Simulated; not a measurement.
Input, command and steps of a relaxation.

```yaml
crystal:
  lattice:
    - [-1.6467394406, 1.6467394406, 4.0396576901]
    - [1.6467394406, -1.6467394406, 4.0396576901]
    - [1.6467394406, 1.6467394406, -4.0396576901]
  atoms:
    - { symbol: Mo, position: [0.0, 0.0, 0.0] }
    - { symbol: Pd, position: [0.665, 0.665, 0.0] }
    - { symbol: Pd, position: [0.335, 0.335, 0.0] }
basis:
  ecutwfc: 420
kpoints:
  mp_grid: { grid: [8, 8, 8] }
hamiltonian:
  xc: pbe
scf:
  occupations: { method: gaussian, width: 0.1 }
  lower_state_search: "off"
output:
  forces: true
  stress: true
  eigenvalues: true
relax:
  adjacent_minimum: "off"
  f_tol: 0.04
  max_steps: 70
  cell: { stress_tol: 0.4 }
```

```bash
dft run input.yaml --threads 1 --pin off --max-ram 2560MiB --backend cpu --events-out ev --progress --plain --runs-dir out
```

Method: DFT PBE, scalar-relativistic, plane waves, PAW.

Of 5 frames 5 are shown, positions in Å and forces in eV/Å; the SCF threshold varies from step to step. Steps run on the plane waves of an earlier cell, with a Pulay correction in the pressure. The basis is chosen afresh for the last frame, the zero of the energies, and at times for earlier ones too; energy and pressure step there, also at an unchanged geometry.

```xyz
3
Lattice="-1.6467 1.6467 4.0397 1.6467 -1.6467 4.0397 1.6467 1.6467 -4.0397" Properties=species:S:1:pos:R:3:forces:R:3 pbc="T T T" step=1 free_energy_over_end_meV_per_atom=40.67 pressure_GPa=13.86
Mo    0.0000    0.0000    0.0000    0.0000    0.0000    0.0000
Pd    0.0000    0.0000    5.3727    0.0000    0.0000    0.4258
Pd    0.0000    0.0000    2.7066    0.0000    0.0000   -0.4258
3
Lattice="-1.6890 1.6890 4.2367 1.6890 -1.6890 4.2367 1.6890 1.6890 -4.2367" Properties=species:S:1:pos:R:3:forces:R:3 pbc="T T T" step=2 free_energy_over_end_meV_per_atom=20.85 pressure_GPa=-8.60
Mo    0.0000    0.0000    0.0000    0.0000    0.0000    0.0000
Pd    0.0000    0.0000    5.6553    0.0000    0.0000   -0.1654
Pd    0.0000    0.0000    2.8181    0.0000    0.0000    0.1654
3
Lattice="-1.6639 1.6639 4.1915 1.6639 -1.6639 4.1915 1.6639 1.6639 -4.1915" Properties=species:S:1:pos:R:3:forces:R:3 pbc="T T T" step=3 free_energy_over_end_meV_per_atom=0.68 pressure_GPa=-0.94
Mo    0.0000    0.0000    0.0000    0.0000    0.0000    0.0000
Pd    0.0000    0.0000    5.5925    0.0000    0.0000   -0.0936
Pd    0.0000    0.0000    2.7906    0.0000    0.0000    0.0936
3
Lattice="-1.6620 1.6620 4.1834 1.6620 -1.6620 4.1834 1.6620 1.6620 -4.1834" Properties=species:S:1:pos:R:3:forces:R:3 pbc="T T T" step=4 free_energy_over_end_meV_per_atom=0.29 pressure_GPa=0.00
Mo    0.0000    0.0000    0.0000    0.0000    0.0000    0.0000
Pd    0.0000    0.0000    5.5773    0.0000    0.0000   -0.0191
Pd    0.0000    0.0000    2.7894    0.0000    0.0000    0.0191
3
Lattice="-1.6620 1.6620 4.1834 1.6620 -1.6620 4.1834 1.6620 1.6620 -4.1834" Properties=species:S:1:pos:R:3:forces:R:3 pbc="T T T" step=5 free_energy_over_end_meV_per_atom=0.00 pressure_GPa=-0.02
Mo    0.0000    0.0000    0.0000    0.0000    0.0000    0.0000
Pd    0.0000    0.0000    5.5773    0.0000    0.0000   -0.0190
Pd    0.0000    0.0000    2.7894    0.0000    0.0000    0.0190
```

The start puts this composition into another compound's structure type, which needn't suit it. At the end the space group is I4/mmm (tolerance 0.05 Å).

The run took 18 s on 1 thread of Arm Neoverse V2 (shared host), peak memory 0.36 GiB.

The k mesh is coarse.